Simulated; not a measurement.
The calculation used DFT PBE, scalar-relativistic, plane waves, PAW. Settings: cutoff 420 eV, Γ-centred meshes spaced at most about 0.3 Å⁻¹, and about 0.25 Å⁻¹ or finer for metals (2π included), Gaussian smearing. Collinear spin in cells that started with moments and kept them past the coarse steps, no spin elsewhere.

Each of these unrelaxed guesses is relaxed in cell and atoms within its symmetry. A guess keeps its type if space group and coordination stay and the shape of the cell changes little (axis ratios within about 15 %, angles within 6°); the volume may change.

1. H4RuCl (collinear spin from parallel moments)

```
CELL_PARAMETERS angstrom
3.83665 0.00000 0.00000
0.00000 3.83665 0.00000
0.00000 0.00000 5.43750
ATOMIC_POSITIONS crystal
H 0.50000 0.00000 0.75658
H 0.00000 0.50000 0.24342
H 0.50000 0.00000 0.24342
H 0.00000 0.50000 0.75658
Ru 0.50000 0.50000 0.50000
Cl 0.00000 0.00000 0.00000
```

2. Ta2NbO2

```
CELL_PARAMETERS angstrom
4.69211 0.00000 0.00000
-2.34605 4.06349 0.00000
0.00000 0.00000 3.58577
ATOMIC_POSITIONS crystal
Ta 0.33333 0.66667 0.50000
Ta 0.66667 0.33333 0.50000
Nb 0.00000 0.00000 0.00000
O 0.33333 0.66667 0.00000
O 0.66667 0.33333 0.00000
```

3. Ba2CdB2

```
CELL_PARAMETERS angstrom
-1.97095 2.52228 6.33869
1.97095 -2.52228 6.33869
1.97095 2.52228 -6.33869
ATOMIC_POSITIONS crystal
Ba 0.83260 0.33260 0.50000
Ba 0.16740 0.66740 0.50000
Cd 0.00000 0.00000 0.00000
B 0.70245 0.70245 0.00000
B 0.29755 0.29755 0.00000
```

4. Ba2CdB2

```
CELL_PARAMETERS angstrom
4.24639 -4.30390 0.00000
4.24639 4.30390 0.00000
0.00000 0.00000 4.11169
ATOMIC_POSITIONS crystal
Ba 0.75000 0.25000 0.00000
Ba 0.25000 0.75000 0.00000
Cd 0.00000 0.00000 0.00000
B 0.22600 0.22600 0.50000
B 0.77400 0.77400 0.50000
```

**Question.** Which guesses survive the relaxation?

**Answer.** Guess 2 keeps its type.

```json
{"guess": "1", "kept": "no", "start group": "P4/mmm", "end group": "P4/mmm", "V start (Å³/atom)": "13.3", "V end": "11.3", "b/a and c/a, end over start": "1.00, 2.29", "nearest neighbours start": "Cl 8, H 5, Ru 8", "nearest neighbours end": "Cl 4, H 6, Ru 8"}
{"guess": "2", "kept": "yes", "start group": "P6/mmm", "end group": "P6/mmm", "V start (Å³/atom)": "13.7", "V end": "14.5", "b/a and c/a, end over start": "1.00, 1.13", "nearest neighbours start": "Nb 6, O 2, Ta 2", "nearest neighbours end": "Nb 6, O 2, Ta 2"}
{"guess": "3", "kept": "no", "start group": "Immm", "end group": "Immm", "V start (Å³/atom)": "25.2", "V end": "23.0", "b/a and c/a, end over start": "0.80, 2.37", "nearest neighbours start": "B 4, Ba 6, Cd 4", "nearest neighbours end": "B 4, Ba 8, Cd 4"}
{"guess": "4", "kept": "no", "start group": "Cmmm", "end group": "Cmmm", "V start (Å³/atom)": "30.1", "V end": "26.7", "b/a and c/a, end over start": "1.66, 1.37", "nearest neighbours start": "B 2, Ba 1, Cd 2", "nearest neighbours end": "B 1, Ba 10, Cd 4"}
```

Neighbours count within 15 % of an atom's shortest distance; end groups are read at 0.02 Å (0.05 Å in metals).

No dispersion correction is applied, so the spacing and binding between layers, chains or molecules are poorly described (H4RuCl P4/mmm). Spin–orbit coupling, which can matter for Ta, is left out. In Ta2NbO2 P6/mmm an odd number of electrons in the primitive cell allows no gap without spin; a larger cell or a magnetic state could open one. Cells relaxed within their symmetry can be saddle points; a later kick test found a lower structure for Ba2CdB2 Cmmm.

Timing: 4 of the runs behind this (PBE cell relaxation; inputs of 5 to 6 atoms) needed 40 s to 7 min of wall time each, on one thread of various Arm Neoverse and Intel Xeon processors. Launch command: `dft run input.yaml --threads 1 --pin off --max-ram 2560MiB --backend cpu --events-out ev --progress --plain --runs-dir out`. The hosts were shared, so the times are rough. The program was a development build.
